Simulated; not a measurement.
**BeH2O2: Field gradients at the nuclei**

The cell is a structure deposited in the COD, its atoms then relaxed with PBE in this cell.

Space group P2_12_12_1 (No. 19); a = 4.5336, b = 4.6255, c = 7.0384 Å.

| site | Wyckoff | site symmetry | x | y | z |
| --- | --- | --- | --- | --- | --- |
| Be | 4a | 1 | 0.0426 | 0.6927 | 0.6260 |
| H5 | 4a | 1 | 0.2764 | 0.0904 | 0.5790 |
| H9 | 4a | 1 | 0.3532 | 0.4114 | 0.7852 |
| O13 | 4a | 1 | 0.1715 | 0.1139 | 0.0563 |
| O17 | 4a | 1 | 0.1562 | 0.3945 | 0.7260 |

One atom of each set is listed.

The numbers come from a DFT calculation (LDA, plane waves and PAW, scalar-relativistic, 420 eV cutoff, Γ-centred 5×5×3 k-points, Fermi–Dirac smearing 0.02 eV).

Conventions: |V_zz| ≥ |V_yy| ≥ |V_xx|, η = (V_xx − V_yy)/V_zz, C_Q = eQV_zz/h. ν_Q = 3|C_Q|/[2I(2I − 1)].

⁹Be: I = 3/2, Q = 52.88 mb; ²H: I = 1, Q = 2.858 mb; 17O: I = 5/2, Q = -25.58 mb. Quadrupole moments are those of Pyykkö's year-2017 table.

**Question.** Which values are expected at the nuclei?

**Answer.** 

```csv
site,atoms,first shell,C_Q (MHz),η,ν_Q (MHz)
Be,4,4 O at 1.63–1.66 Å,0.079,0.81,0.040
H5,4,1 O at 0.99 Å; also 1 O at 1.83 Å,0.237,0.05,0.356
H9,4,1 O at 0.99 Å; also 1 O at 1.83 Å,0.233,0.04,0.350
O13,4,"1 H at 0.99 Å, 2 Be at 1.65 Å; also 1 H at 1.83 Å",-5.68,0.54,0.852
O17,4,"1 H at 0.99 Å, 2 Be at 1.63–1.66 Å; also 1 H at 1.83 Å",-5.62,0.50,0.843
```

At H5 and H9 V_zz points along its bond to O (within 2°) in each case. At O13 and O17 V_zz points along its shortest bond, to H (within 4°) in each case.

At this cell the LDA pressure is -5 GPa, so with LDA the cell would shrink if it were relaxed. The largest force is 0.5 eV/Å, so the atoms aren't at the calculated equilibrium and relaxing them would move these values.

Time and hardware: a run of the calculation behind this (20 atoms in its input) took 20 s (wall time) on one thread of Arm Neoverse V1. Command: `dft run input.yaml --threads 1 --pin off --max-ram 2560MiB --backend cpu --events-out ev --progress --plain --runs-dir out`. The host was shared with other jobs. The program was a development build.
